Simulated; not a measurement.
# Transmission past a defect: V wire along [110], 5 atoms a period, W in place of one V, part 2 of 5

What does the defect do to the conductance?

DFT PBE, plane waves, PAW; relaxation of a wire's period (the session's first sound run).

So far. Step 2 (The relaxed wire): The cell's length comes to 4.376 Å with an absolute moment of 2.67 μB a cell.

## 3. The perfect wire

This step: DFT PBE, plane waves, PAW; channels and complex bands of a perfect wire.

At the relaxed period the Bloch states of the perfect wire are found at each energy: those that move forward count the open channels, and those that decay describe how a disturbance dies away inside the wire itself. An energy step of 0.05 eV is too coarse for the program's thermal average, and saves time.

Contents of input.yaml:

```yaml
crystal:
  lattice:
    - [9.79, 0.0, 0.0]
    - [0.0, 8.914, 0.0]
    - [0.0, 0.0, 4.3759736435]
  atoms:
    - { symbol: V, position: [0.470693204, 0.465307103, 0.0], spin: -0.32 }
    - { symbol: V, position: [0.364637798, 0.508634727, 0.5], spin: 0.44 }
    - { symbol: V, position: [0.574637023, 0.593635322, 0.5], spin: -0.08 }
    - { symbol: V, position: [0.561721987, 0.35068952, 0.5], spin: -0.08 }
    - { symbol: V, position: [0.681016833, 0.463211736, 0.0], spin: 0.84 }
magnetization:
  spin_polarized: true
kpoints:
  mp_grid: { grid: [1, 1, 19] }
scf:
  occupations: { method: fermi_dirac, width: 0.05 }
hamiltonian:
  xc: pbe
output:
  transmission:
    e_range: [-1.5, 1.5]
    de: 0.05
    kmesh: [1, 1]
    reduced_basis: true
    leads: [[0, 0]]
basis:
  ecutwfc: "340 eV"
```

Command:

```sh
$ dft run input.yaml --threads 4 --pin off --max-ram 16384MiB --backend cpu --events-out ev --progress --plain --runs-dir out
```

Numbers of over 12 decimals in the logs are rounded to 6 here.

The program printed:

```text
Warning: basis.ecutwfc = 340 eV is below the records' recommended 420 eV, and the density's cutoff is lower with it unless basis.ecutrho_ratio is high enough to keep the records' density cutoff: compare with a run at a higher cutoff
[...]
Crystal: 5 atoms, lattice volume = 381.883 Å³
Basis set: ecut = 340 eV, 5415 PW (Γ)
Bands: 41, of which v1, the nominal top of the filled ones, is band 33 counted from 1 (32 counted from 0)
Symmetry: 2 space group operations
[...]
k-points: 10 of 19
[...]
Starting moments: Σ|m| = 1.76 μB on 5 of 5 sites
[...]
SCF iter   1: F=—  HF=-14550.844160 eV  |F-HF|=—  |Δ(HF+E_count)|=         —  Δρ=2.61e-2 (↑2.61e-2 ↓2.36e-2)  dr2=3.84e1  dr2_m=9.08e-2  M=0.718 μB ∫|m|=1.247 μB  β_m=0.30  ethr=3.10e-3  ⟨swp⟩=7.5  Hψ=3823  notcnv=0
[...]
SCF iter  24: F=-14551.890294 eV  HF=-14551.890294 eV  |F-HF|=3.33e-8  |Δ(HF+E_count)|=   4.82e-9  Δρ=1.36e-6 (↑8.69e-7 ↓1.36e-6)  dr2=3.59e-8  dr2_m=5.44e-10  M=1.019 μB ∫|m|=2.669 μB  ethr=2.32e-11  ⟨swp⟩=9.0  Hψ=3320  notcnv=0
SCF 1 converged in 24 iterations: F = -14551.890294 eV  dr2 = 3.59e-8
[...]
transmission: 10 of 60 steps passed
transmission: 15 of 60 steps passed
[...]
transmission: 60 of 60 steps passed
[...]
SCF iter   4: F=—  HF=-14551.890416 eV  |F-HF|=—  |Δ(HF+E_count)|=   9.45e-3  Δρ=6.76e-4 (↑6.76e-4 ↓4.49e-4)  dr2=1.25e-2  dr2_m=8.96e-5  M=1.016 μB ∫|m|=2.569 μB  ethr=1.54e-6  ⟨swp⟩=1.0  Hψ=2444  notcnv=0
an SCF along what the orbitals of the run's state read of its open shells (or to have them read: on a GPU, or by another smearing), with the run's symmetry operations kept, reached no lower state that the run goes on to. This is no proof of a minimum
SCF converged after 24 iterations
Magnetization: 1.0194 μB (33.0097 up, 31.9903 down)
Absolute magnetization: 2.6745 μB (∫|ρ↑−ρ↓|, with the PAW one-centre terms)
[...]
Per-site moments (μB) at R_I (Å): [(-0.323120, 0.849401), (0.445850, 0.903817), (-0.083710, 0.894839), (-0.079218, 0.894839), (0.844981, 0.849401)]
Free energy (F): -14551.890294 eV
[...]
Internal energy: -14551.867385 eV  (E = F + TS)
E sigma→0 (E₀):  -14551.878839 eV
Entropy (-TS):   -0.022909 eV (-4.582 meV/atom)
Fermi energy:    0.250204 eV
[...]
--- Band table (eV; the first three rows and the last of 20) ---
  k-point 0 ↑: bands = [... 29 lower, -0.7149, -0.3738, -0.2770, -0.0101, 0.4648, 0.6599, 0.8446, 1.1388, ... 4 higher]
  k-point 1 ↑: bands = [... 29 lower, -0.7050, -0.3678, -0.2548, 0.0021, 0.4602, 0.6121, 0.9185, 1.1438, ... 4 higher]
  k-point 2 ↑: bands = [... 29 lower, -0.6791, -0.3433, -0.2170, 0.0303, 0.4300, 0.5721, 1.0533, 1.1574, ... 4 higher]
  k-point 9 ↓: bands = [... 29 lower, -0.4629, -0.2045, -0.1763, 0.3313, 0.8308, 0.9189, 1.1339, 1.2374, ... 4 higher]
--- Transmission ---
  basis      : 619 plane waves across, 5 finite elements along
  points     : 1, standing for a mesh of 1 x 1
  energies   : 61 from -1.500000 to 1.500000 eV about the Fermi level, 0.050000 eV apart; the leads are filled to 0.000000 eV, and channels, transmission and decay are at 0.000000 eV
  crystal 0  : V5, at the sites [0, 0], period 4.3760 Å: whole cells are its period
    offset         : up to 0.0000 Å between an atom of the period and one for which it stands
    channels       : 0.000000e0 up, 0.000000e0 down
    conductance    : none, the energies end too early or step too widely for 300 K: set another output.transmission.e_range or a lower de, or, where they end at an eighth of basis.ecutwfc, a higher one
    slowest decay  : 0.1151 /Å at (0.0000, 0.0000)
```

The job ended after 2.4 min (4 threads of Arm Neoverse V1, shared host; peak memory 1.1 GiB).

Numbers from this step:

* energy at zero smearing: -14551.8788 eV
* total moment: 1.019 μB
* absolute moment: 2.675 μB
* channels at the energy nearest the Fermi level, spin up: 0
* channels at the energy nearest the Fermi level, spin down: 0
* slowest decay in the lead at the energy nearest the Fermi level: 0.1151 Å⁻¹

Table of open channels of the lead by energy, zero at the Fermi level:

| energy (eV) | spin up | spin down |
| --- | --- | --- |
| -1.50 | 2 | 0 |
| -1.35 | 1 | 1 |
| -1.20 | 1 | 0 |
| -1.05 | 2 | 1 |
| -0.95 | 3 | 0 |
| -0.80 | 1 | 2 |
| -0.65 | 2 | 0 |
| -0.50 | 2 | 0 |
| -0.35 | 1 | 3 |
| -0.20 | 0 | 1 |
| -0.05 | 0 | 0 |
| 0.00 | 0 | 0 |
| 0.05 | 0 | 0 |
| 0.20 | 2 | 1 |
| 0.35 | 2 | 1 |
| 0.50 | 2 | 1 |
| 0.65 | 2 | 1 |
| 0.80 | 3 | 0 |
| 0.95 | 2 | 2 |
| 1.05 | 0 | 4 |
| 1.20 | 1 | 2 |
| 1.35 | 4 | 1 |
| 1.50 | 1 | 1 |

Spin up; the slowest values at each energy, most degenerate partners merged, listed up to 1.5 1/Å. Im kz of the slowest decaying states against energy, zero at the Fermi level:

| energy (eV) | decay 1 (Å⁻¹) | decay 2 (Å⁻¹) | decay 3 (Å⁻¹) | decay 4 (Å⁻¹) |
| --- | --- | --- | --- | --- |
| -1.400 | 0.0755 | 0.122 | 0.262 | 0.324 |
| -1.200 | 0.0704 | 0.0990 | 0.144 | 0.241 |
| -1.000 | 0.0578 | 0.0684 | 0.0880 | 0.125 |
| -0.800 | 0.123 | 0.142 | 0.149 | 0.261 |
| -0.600 | 0.0878 | 0.0961 | 0.241 | 0.309 |
| -0.400 | 0.132 | 0.222 | 0.224 | 0.238 |
| -0.200 | 0.0376 | 0.2 | 0.326 | 0.382 |
| 0.000 | 0.115 | 0.200 | 0.309 | 0.429 |
| 0.200 | 0.155 | 0.160 | 0.328 | 0.392 |
| 0.400 | 0.0957 | 0.182 | 0.279 | 0.318 |
| 0.600 | 0.188 | 0.198 | 0.270 | 0.313 |
| 0.800 | 0.269 | 0.283 | 0.287 | 0.317 |
| 1.000 | 0.0828 | 0.187 | 0.206 | 0.263 |
| 1.200 | 0.165 | 0.186 | 0.205 | 0.252 |
| 1.400 | 0.0198 | 0.135 | 0.228 | 0.274 |

Spin down; the slowest values at each energy, most degenerate partners merged, listed up to 1.5 1/Å. Im kz of the slowest decaying states against energy, zero at the Fermi level:

| energy (eV) | decay 1 (Å⁻¹) | decay 2 (Å⁻¹) | decay 3 (Å⁻¹) | decay 4 (Å⁻¹) |
| --- | --- | --- | --- | --- |
| -1.50 | 0.0219 | 0.103 | 0.302 | 0.302 |
| -1.35 | 0.0477 | 0.153 | 0.240 | 0.392 |
| -1.20 | 0.0299 | 0.0769 | 0.140 | 0.207 |
| -1.05 | 0.0434 | 0.0474 | 0.210 | 0.414 |
| -0.90 | 0.0228 | 0.135 | 0.146 | 0.174 |
| -0.75 | 0.0314 | 0.126 | 0.148 | 0.333 |
| -0.60 | 0.117 | 0.126 | 0.151 | 0.219 |
| -0.45 | 0.0387 | 0.114 | 0.118 | 0.244 |
| -0.30 | 0.0856 | 0.184 | 0.194 | 0.268 |
| -0.15 | 0.167 | 0.180 | 0.295 | 0.348 |
| 0.00 | 0.122 | 0.158 | 0.208 | 0.266 |
| 0.15 | 0.0627 | 0.197 | 0.369 | 0.373 |
| 0.30 | 0.165 | 0.180 | 0.264 | 0.335 |
| 0.45 | 0.156 | 0.192 | 0.203 | 0.429 |
| 0.60 | 0.0621 | 0.133 | 0.314 | 0.400 |
| 0.75 | 0.0630 | 0.111 | 0.175 | 0.387 |
| 0.90 | 0.0935 | 0.159 | 0.340 | 0.384 |
| 1.05 | 0.170 | 0.359 | 0.360 | 0.416 |
| 1.20 | 0.171 | 0.192 | 0.318 | 0.323 |
| 1.35 | 0.139 | 0.175 | 0.276 | 0.320 |
| 1.50 | 0.0933 | 0.142 | 0.206 | 0.360 |

At the computed energy nearest the Fermi level there are 0 spin-up and 0 spin-down channels.

[end of part 2 of 5]

[Logs are printed without paths, hosts, clocks, repeated set-up lines and the standing remarks that a program may print on its own settings, such as how far it seeks lower states.]

[Hosts, paths, dates, database ids (printed as entryN), source tags and the programs' standing remarks are cut or masked in the printed files.]
